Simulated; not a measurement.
One structure, 3 elements: Re3F, Re3Cl, Re3Br

Plane-wave DFT with scalar-relativistic PAW potentials, cutoff 420 eV, Γ-centred meshes chosen by cell and gap, Gaussian smearing with energies taken to zero width. Every cell was relaxed (cell and atoms) in a run of its own, within the symmetry of its start. Functional: PBE.

All members share space group Fm-3m and the same sites; only the element on one set of sites changes (F, Cl, Br). Members needn't be the stable form of their composition. Energies over the elements, where given, are against the elements' standard states in the same functional (H₂, N₂, O₂ and halogens uncorrected, Hg as a solid). The first member:

Space group Fm-3m (No. 225). a = 6.089 Å, b = 6.089 Å, c = 6.089 Å, α = 90.00°, β = 90.00°, γ = 90.00°
```json
{"atom": "Re", "site": "4b", "symmetry": "m-3m", "x": "0.5000", "y": "0.0000", "z": "0.0000"}
{"atom": "Re", "site": "8c", "symmetry": "-43m", "x": "0.2500", "y": "0.7500", "z": "0.7500"}
{"atom": "F", "site": "4a", "symmetry": "m-3m", "x": "0.0000", "y": "0.0000", "z": "0.0000"}
```

Question: How do size, gap and binding change down the group?

Answer:
| compound | V (Å³/atom) | a (Å) | energy over elements (eV/atom) |
| --- | --- | --- | --- |
| Re3F | 14.11 | 6.089 | 0.400 |
| Re3Cl | 15.21 | 6.243 | 1.104 |
| Re3Br | 15.78 | 6.320 | 1.269 |

Over the series the volume grows at each step down the group; all are metallic on the mesh; none is bound against its elements in this structure, and F comes closest.

Spin-orbit coupling is left out, which matters for the bands of heavy elements. Spin polarisation was left out, and a magnetic state may lie lower.

Timing: 7 timed runs behind this (inputs of 2 to 4 atoms) took 3.8 to 48 s of wall time each (median 11 s), on one thread of various Arm Neoverse and Intel Xeon processors (where recorded). Launch command of the longest: `dft run input.yaml --threads 1 --pin off --max-ram 2560MiB --backend cpu --events-out ev --progress --plain --runs-dir out`. Some hosts were shared, so the times are rough. The program was a development build.
